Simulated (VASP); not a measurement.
# Al: self-consistent run

Al, I4/mmm (no. 139), 1 atom in the cell. SCAN; PAW potentials Al (PBE set).

What the run is for: energy.

## Input

INCAR:
```
  ADDGRID = False
  ALGO = Normal
  EDIFF = 1E-7
  ENCUT = 620
  GGA_COMPAT = False
  ISIF = 2
  ISMEAR = 1
  LASPH = True
  LCHARG = False
  LMIXTAU = True
  LREAL = False
  LWAVE = False
  METAGGA = SCAN
  NBANDS = 20
  NELM = 120
  PREC = Accurate
  SIGMA = 0.05
```

KPOINTS:
```
Automatic mesh
0
Gamma
  18 18 18
  0 0 0
```

POSCAR:
```
Al
1.0
    0.0000000000      2.0248050000      2.0045569500
    2.0248050000      0.0000000000      2.0045569500
    2.0248050000      2.0248050000      0.0000000000
Al
1
Direct
    0.0000000000      0.0000000000      0.0000000000
```

Commands:
```
cat potpaw_PBE.64/Al/POTCAR > POTCAR
mpirun -np 1 vasp_std > vasp.out
```

## Result

- Pressure (GPa): -1.67
- Gap on the mesh (eV): 0.000
- Fermi level (eV): 8.029

VASP 6.6.1 took 809 s on 1 core (Intel Xeon 6975P-C (Granite Rapids)), a shared host.
